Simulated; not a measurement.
Computed with DFT PBE, scalar-relativistic, plane waves, PAW. All cells share a 420 eV cutoff and Γ-centred k meshes spaced at most about 0.3 Å⁻¹ (about 0.25 or finer for metals, 2π included). No spin polarisation.

These are static total energies at zero pressure.

Problem. Order these relaxed structures of Hf₅Cl₂ by energy, lowest first, with the energy over the lowest of them.
A. Space group P6_3/mmc (No. 194), hexagonal, a = 3.294 Å, c = 35.263 Å. Hf on a site of symmetry 3m has 3 Cl at 2.62 Å, 3 Hf at 3.07 Å and 6 Hf at 3.29 Å; Hf on a site of symmetry -6m2 is surrounded by 12 Hf at 3.16–3.29 Å; Hf on a second site of symmetry 3m is surrounded by 12 Hf at 3.07–3.29 Å; Cl is surrounded by 3 Hf at 2.62 Å and 6 Cl at 3.29 Å.
B. Space group P-3m1 (No. 164), trigonal, a = 3.253 Å, c = 17.964 Å. Around Hf on a site of symmetry 3m lie 3 Cl at 2.62 Å and 9 Hf at 3.11–3.25 Å; Hf on a site of symmetry -3m has 12 Hf at 3.19–3.25 Å; Hf on a second site of symmetry 3m is surrounded by 12 Hf at 3.11–3.25 Å; around Cl lie 3 Hf at 2.62 Å and 6 Cl at 3.25 Å.
C. Space group R-3m (No. 166), trigonal, a = 3.279 Å, c = 53.337 Å. Hf on a site of symmetry 3m is surrounded by 3 Cl at 2.61 Å, 3 Hf at 3.08 Å and 6 Hf at 3.28 Å; Hf on a site of symmetry -3m is surrounded by 12 Hf at 3.20–3.28 Å; Hf on a second site of symmetry 3m is surrounded by 12 Hf at 3.08–3.28 Å; around Cl lie 3 Hf at 2.61 Å and 6 Cl at 3.28 Å.

Solution. A (0 meV/atom), C (29 meV/atom), B (62 meV/atom). Counting Hf atoms around Cl (those within 1.25 times the shortest such distance or 1.15 times the sum of covalent radii, 1.27 where that leaves under three): A has Cl 3; C has Cl 3; B has Cl 3. All come from invented guesses.

For metals, differences of a few meV/atom aren't resolved. Spin–orbit coupling, which can matter for Hf, is left out. Cells relaxed within their symmetry can be saddle points. Some candidate types were left out of the draw beforehand, so a known form may be missing.
